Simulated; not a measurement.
Cl started on a S site in rocksalt CaS, 64 atoms, charge 0

All numbers below come from DFT, PBEsol, PAW, plane waves.

Command:

```sh
dft run in.yaml --threads 8 --pin off --max-ram 118750MiB --runs-dir r --events-out ev --progress --plain --backend cuda --devices 0, --max-vram 170GiB
```

The input less its lattice and atoms (starting moments on atoms near the defect: 1 μB in all):

```yaml
crystal:
  symmetry: { detect: false }
kpoints:
  mp_grid: { grid: [1, 1, 1], shift: [0.25, 0.25, 0.25] }
hamiltonian:
  xc: pbesol
magnetization:
  spin_polarized: true
scf:
  occupations: { method: fermi_dirac, width: 0.01 }
relax:
  f_tol: 0.03
  max_steps: 80
  escape_saddle: false
  adjacent_minimum: "off"
output:
  forces: true
  eigenvalues: true
  populations: true
```

Start:

```
S Cl Ca
1.0
    11.26644    0.00000    0.00000
     0.00000   11.26644    0.00000
     0.00000    0.00000   11.26644
S Cl Ca
31 1 32
Cartesian
  2.8237 0.0031 11.2600
  2.8008 11.2478 5.6556
  2.7997 5.6579 11.2661
  8.4677 0.0095 11.2551
  8.4587 0.0089 5.6432
  8.4510 5.6210 0.0011
  8.4646 5.6383 5.6470
  0.0110 2.8227 11.2635
  0.0204 2.8197 5.6410
  11.2418 8.4549 11.2259
  0.0146 8.4384 5.6381
  5.6234 2.7953 11.2429
  5.6025 2.8507 5.6026
  5.6268 8.4492 0.0071
  5.6314 8.4306 5.6620
  0.0225 11.2413 2.8414
  0.0074 11.2549 8.4638
  0.0148 5.6355 2.8400
  11.2562 5.6442 8.4469
  5.5870 11.2506 2.8561
  5.6307 0.0174 8.4483
  5.6508 5.6139 2.8335
  5.6051 5.6483 8.4196
  2.8079 2.8424 2.8027
  2.8261 2.8143 8.4388
  2.8436 8.4536 2.8299
  2.8021 8.4582 8.4392
  8.4438 2.7980 2.8225
  8.4351 2.7864 8.4429
  8.4378 8.4488 2.8261
  8.4105 8.4579 8.4734
  2.8117 5.6446 5.6438
  11.2637 11.2608 0.0283
  11.2656 11.2475 5.6578
  0.0049 5.6328 0.0311
  0.0078 5.6594 5.6242
  5.6183 11.2492 0.0281
  5.6390 0.0051 5.6039
  5.6334 5.6134 11.2650
  5.5991 5.6393 5.5875
  2.8287 2.8195 11.2618
  2.8109 2.8324 5.6300
  2.8276 8.4553 11.2539
  2.7958 8.4682 5.6242
  8.4413 2.8135 11.2571
  8.4424 2.8070 5.6230
  8.4459 8.4688 0.0290
  8.4602 8.4499 5.6110
  2.8178 11.2598 2.8181
  2.8535 11.2619 8.4858
  2.7779 5.6137 2.7827
  2.8147 5.6692 8.4482
  8.4324 0.0149 2.7938
  8.4384 0.0169 8.4401
  8.4622 5.6398 2.8349
  8.4435 5.6168 8.4157
  11.2532 2.8334 2.8159
  0.0049 2.7998 8.4357
  11.2547 8.4575 2.8148
  0.0100 8.4340 8.4173
  5.6192 2.8113 2.8438
  5.6514 2.8380 8.4706
  5.6102 8.4102 2.8092
  5.6334 8.4243 8.4596
```

Steps:

```csv
step,energy less the first (eV),largest force component (eV/Å)
start,0.000,0.884
1,-0.158,0.829
2,-0.409,0.048
3,-0.410,0.003
```

A structure on the way, about -0.16 eV from the start:

```
S Cl Ca
1.0
    11.26644    0.00000    0.00000
     0.00000   11.26644    0.00000
     0.00000    0.00000   11.26644
S Cl Ca
31 1 32
Direct
  0.25007 0.99971 0.00108
  0.25025 0.00185 0.49976
  0.25022 0.49995 0.99961
  0.74890 0.99996 0.00244
  0.74949 0.99996 0.49946
  0.74912 0.49924 0.00061
  0.74883 0.49963 0.49952
  0.00012 0.25054 0.00075
  0.00288 0.25382 0.49974
  0.00099 0.74932 0.00235
  0.00267 0.74649 0.49949
  0.49939 0.25116 0.00075
  0.49679 0.25299 0.49951
  0.49893 0.74946 0.00053
  0.49636 0.74687 0.49848
  0.99948 0.00025 0.25002
  0.00012 0.00056 0.74937
  0.00267 0.50060 0.25258
  0.00339 0.49973 0.74602
  0.50017 0.00024 0.25041
  0.49923 0.99972 0.74994
  0.49557 0.50008 0.25233
  0.49628 0.49917 0.74755
  0.24996 0.25336 0.25310
  0.24967 0.25475 0.74652
  0.24883 0.74543 0.25309
  0.24985 0.74610 0.74725
  0.75010 0.24991 0.25043
  0.74986 0.25135 0.74896
  0.75012 0.74943 0.25059
  0.75017 0.74911 0.74855
  0.24981 0.49973 0.50101
  0.99954 0.99976 0.99895
  0.00081 0.00116 0.50042
  0.99876 0.50022 0.99781
  0.98547 0.49870 0.50087
  0.50018 0.00028 0.99920
  0.49886 0.99898 0.50135
  0.50062 0.50011 0.00012
  0.51408 0.50058 0.50026
  0.24916 0.25005 0.99901
  0.24932 0.23463 0.50058
  0.24886 0.74979 0.00025
  0.25135 0.76531 0.50006
  0.75025 0.25016 0.99989
  0.75025 0.25023 0.49970
  0.75054 0.74910 0.99802
  0.74792 0.74992 0.50141
  0.24914 0.99954 0.25125
  0.25011 0.00109 0.74923
  0.25057 0.50020 0.23541
  0.24932 0.49936 0.76446
  0.75038 0.00004 0.25079
  0.74947 0.99876 0.75083
  0.74870 0.49923 0.24969
  0.75047 0.50164 0.75005
  0.99945 0.24813 0.24983
  0.00005 0.24928 0.75105
  0.99955 0.75200 0.24847
  0.99732 0.75113 0.75289
  0.50041 0.24979 0.24904
  0.49938 0.24832 0.75006
  0.49958 0.75019 0.25007
  0.50209 0.75094 0.74924
```

End:

```xyz
64
Lattice="11.2664 0.0000 0.0000 0.0000 11.2664 0.0000 0.0000 0.0000 11.2664" Properties=species:S:1:pos:R:3 pbc="T T T"
S     2.8132   11.2662    0.0005
S     2.8133   11.2662    5.6337
S     2.8133    5.6330    0.0005
S     8.4465   11.2663    0.0005
S     8.4465   11.2662    5.6338
S     8.4466    5.6331    0.0005
S     8.4466    5.6330    5.6337
S     0.0012    2.8208    0.0008
S     0.0174    2.8370    5.6343
S     0.0017    8.4450    0.0003
S     0.0183    8.4284    5.6334
S     5.6254    2.8213    0.0003
S     5.6089    2.8378    5.6335
S     5.6259    8.4455   11.2662
S     5.6097    8.4292    5.6325
S     0.0010    0.0004    2.8213
S     0.0016   11.2664    8.4455
S     0.0174    5.6341    2.8376
S     0.0182    5.6332    8.4289
S     5.6252   11.2662    2.8218
S     5.6258   11.2657    8.4460
S     5.6087    5.6330    2.8383
S     5.6095    5.6321    8.4297
S     2.8147    2.8369    2.8374
S     2.8137    2.8377    8.4288
S     2.8135    8.4282    2.8383
S     2.8126    8.4290    8.4296
S     8.4475    2.8206    2.8212
S     8.4469    2.8212    8.4454
S     8.4468    8.4448    2.8218
S     8.4463    8.4454    8.4460
Cl    2.8133    5.6331    5.6338
Ca   11.2591   11.2659   11.2663
Ca   11.2513   11.2660    5.6331
Ca   11.2513    5.6326    0.0001
Ca   11.1677    5.6328    5.6333
Ca    5.6341    0.0003    0.0009
Ca    5.6421   11.2664    5.6340
Ca    5.6421    5.6336    0.0006
Ca    5.7256    5.6333    5.6338
Ca    2.8130    2.8044    0.0001
Ca    2.8132    2.7207    5.6333
Ca    2.8140    8.4616    0.0005
Ca    2.8137    8.5452    5.6338
Ca    8.4463    2.8123   11.2663
Ca    8.4465    2.8045    5.6331
Ca    8.4472    8.4538    0.0009
Ca    8.4469    8.4617    5.6341
Ca    2.8129   11.2661    2.8049
Ca    2.8140   11.2664    8.4622
Ca    2.8132    5.6328    2.7213
Ca    2.8138    5.6333    8.5458
Ca    8.4462   11.2658    2.8129
Ca    8.4472    0.0003    8.4544
Ca    8.4466    5.6326    2.8050
Ca    8.4469    5.6336    8.4621
Ca   11.2613    2.8143    2.8148
Ca   11.2603    2.8135    8.4539
Ca   11.2602    8.4534    2.8139
Ca   11.2596    8.4528    8.4532
Ca    5.6339    2.8133    2.8139
Ca    5.6333    2.8127    8.4533
Ca    5.6331    8.4527    2.8133
Ca    5.6323    8.4518    8.4523
```

Self-consistency was reached.

Time: 4.5 s of wall time on one NVIDIA GB200 with 8 processor threads, on a host shared with other runs; peak host memory 2 GiB.

(1) How much energy did the relaxation gain, and which atom moved most?

The moment started at 1 μB and ended at 0.9 μB; no other spin state is shown. The one k point has no symmetry partners, which can distort the end along one axis.

Answers

(1) 0.41 eV in 3 steps, from a start with small random displacements; atom 40 (Ca) moved 0.13 Å, the median atom 0.03 Å (drift of the whole cell removed).
